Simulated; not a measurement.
# Charge transition levels of an added O started as a split pair with an O atom in α-quartz SiO2

Supercell of 73 atoms (a = 9.902 Å, b = 9.902 Å, c = 10.886 Å, α = 90.00°, β = 90.00°, γ = 120.00°), the single k point (¼, ¼, ¼) without its symmetry partners, the program with PAW and plane waves, without spin–orbit coupling. Each charge state was relaxed with PBEsol; other functionals are single points on PBEsol atoms; where several starts ran, each row takes the lowest. The valence top and gap of the host come from its small cell on a dense mesh, with the band extrema sought between the mesh points, lined up by the mean potential. Energies hold the monopole and alignment terms (assumed dielectric constant 4.5) and put the Fermi level at the host's valence top.

PBEsol (host gap 5.72 eV):

```tsv
charge	energy less that of q = 0 (eV)	moment (μB)	nearest atoms to the placed atom or the middle of the vacant sites (Å)
0	0.000	0 (no spin)	O 1.45, Si 1.66, Si 2.43, O 2.43
−1	2.598	1.0	Si 1.71, Si 1.83, O 2.01, O 2.44
−2	6.179	0 (no spin)	Si 1.73, Si 1.73, O 2.41, O 2.42
```

Task: Where do the PBEsol transition levels lie? A level (q/q′) is [E(q′) − E(q)]/(q − q′).

Result: Among the charges computed, from the valence top: (0/−1) at 2.60 eV; (−1/−2) at 3.58 eV.

Task: With a host gap of 7.67 eV, estimate where HSE06 puts the levels of the charges 0, −1, −2.

Result: Among the charges computed, from the valence top: (0/−1) at 3.90 eV; (−1/−2) at 4.89 eV.

HSE06 (host gap 7.67 eV):

```tsv
charge	energy less that of q = 0 (eV)	moment (μB)	nearest atoms to the placed atom or the middle of the vacant sites (Å)
0	0.000	0 (no spin)	O 1.45, Si 1.66, Si 2.43, O 2.43
−1	3.902	1.0	Si 1.71, Si 1.83, O 2.01, O 2.44
−2	8.789	0 (no spin)	Si 1.73, Si 1.73, O 2.41, O 2.42
```

Task: By HSE06 the formation energies against the elements at the valence top are 2.54 eV (q = 0), 6.45 eV (q = −1), 11.32 eV (q = −2). Which of these states is stable with the Fermi level 1.92 eV above the valence top?

Result: E(q) + q·E_F gives 2.54 eV (q = 0), 4.53 eV (q = −1), 7.48 eV (q = −2), so q = 0 (charges beyond the list could lie lower).

Each state relaxed from few starts and may have missed a lower structure; the structure can change with the charge, also beyond the atoms listed.

The alignment term reaches 0.68 eV here, and the levels are uncertain by a good part of that.

The neutral oxygen forms a peroxy linkage, with an O–O distance of 1.45 Å typical of a peroxide single bond. Added electrons enter its O–O σ* orbital. The first stretches the contact to 2.01 Å, consistent with a weak two-centre, three-electron bond, and the second leaves no O–O bond, as expected for two oxide-like ions. The Si–O contacts of the charged states are longer than normal network bonds, probably because the extra oxygen binds to silicon that is already saturated.

Both functionals place the first acceptor level near mid-gap and the second in the upper half. This order gives the singly negative state a window of stability among the charges computed, so the relaxation does not appear to outweigh the repulsion between the added electrons. Even the HSE06 gap is below the experimental one, probably because its screened exchange is too weak for an oxide with so little dielectric screening. With such large relaxation, these thermodynamic levels cannot be read as optical transition energies.

Run times: 14 of the runs behind this (inputs of 2 to 73 atoms) needed 2.1 s to 23 min of wall time each (median 28 s), on 2 to 8 threads of AMD EPYC 7R13 or Arm Neoverse V2 (where recorded), plus one NVIDIA GB300 or H100 GPU for 9 of the runs. For example: PBEsol single point (4 runs, 2 to 72 atoms), 2.1 to 27 s each on 7 to 8 threads, plus one NVIDIA GB300 GPU for 2 of the runs; PBEsol relaxation (2 runs, 73 atoms), 12 to 30 s each on one NVIDIA GB300 GPU, with 8 threads; HSE06 single point (7 runs, 2 to 73 atoms), 3.9 s to 23 min each on 2 to 8 threads, plus one NVIDIA GB300 or H100 GPU for 4 of the runs. Each time covers all that its run computed. Some machines were shared with other jobs. The program was a development build.
